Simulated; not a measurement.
Theory: DFT PBE, scalar-relativistic, plane waves, PAW. Settings: cutoff 420 eV, Γ-centred meshes spaced at most about 0.3 Å⁻¹, and about 0.25 Å⁻¹ or finer for metals (2π included), Gaussian smearing. Spin is collinear in cells that carry moments; the others ran without spin or lost their moments.

Temperature and zero-point effects are left out.

Compare these two cells of TiPdSe₄, each relaxed at this level.

A. (parallel moments up to 0.4 μB)

Space group P-6m2 (No. 187). a = 3.643 Å, b = 3.643 Å, c = 11.419 Å, α = 90.00°, β = 90.00°, γ = 120.00°
```tsv
atom	site	symmetry	x	y	z
Ti	1f	-6m2	0.6667	0.3333	0.5000
Pd	1e	-6m2	0.6667	0.3333	0.0000
Se	2h	3m.	0.3333	0.6667	0.6364
Se	2g	3m.	0.0000	0.0000	0.8767
```

B. (no moments)

Space group P-3m1 (No. 164). a = 3.641 Å, b = 3.641 Å, c = 13.112 Å, α = 90.00°, β = 90.00°, γ = 120.00°
| atom | site | symmetry | x | y | z |
| --- | --- | --- | --- | --- | --- |
| Ti | 1b | -3m. | 0.0000 | 0.0000 | 0.5000 |
| Pd | 1a | -3m. | 0.0000 | 0.0000 | 0.0000 |
| Se | 2d | 3m. | 0.3333 | 0.6667 | 0.8957 |
| Se | 2d | 3m. | 0.3333 | 0.6667 | 0.3851 |

Question: Which would you expect to be lower, and how large is the difference?

Answer: B is lower, by 162 meV/atom. A has space group P-6m2 (No. 187), 21.9 Å³/atom and no gap on its mesh; B has Ti and Pd ordered on cadmium iodide sites, space group P-3m1 (No. 164), 25.1 Å³/atom and no gap. Counting Se atoms around Pd and Ti (those within 1.25 times the shortest such distance or 1.15 times the sum of covalent radii, 1.27 where that leaves under three), A and B both have Ti 6, Pd 6. Their magnetic states differ too. Both come from invented guesses.

No dispersion correction is applied, so the spacing and binding between layers, chains or molecules are poorly described (P-6m2, P-3m1), and this can change margins and order among such cells. Another magnetic order may lie lower. Cells relaxed within their symmetry can be saddle points.
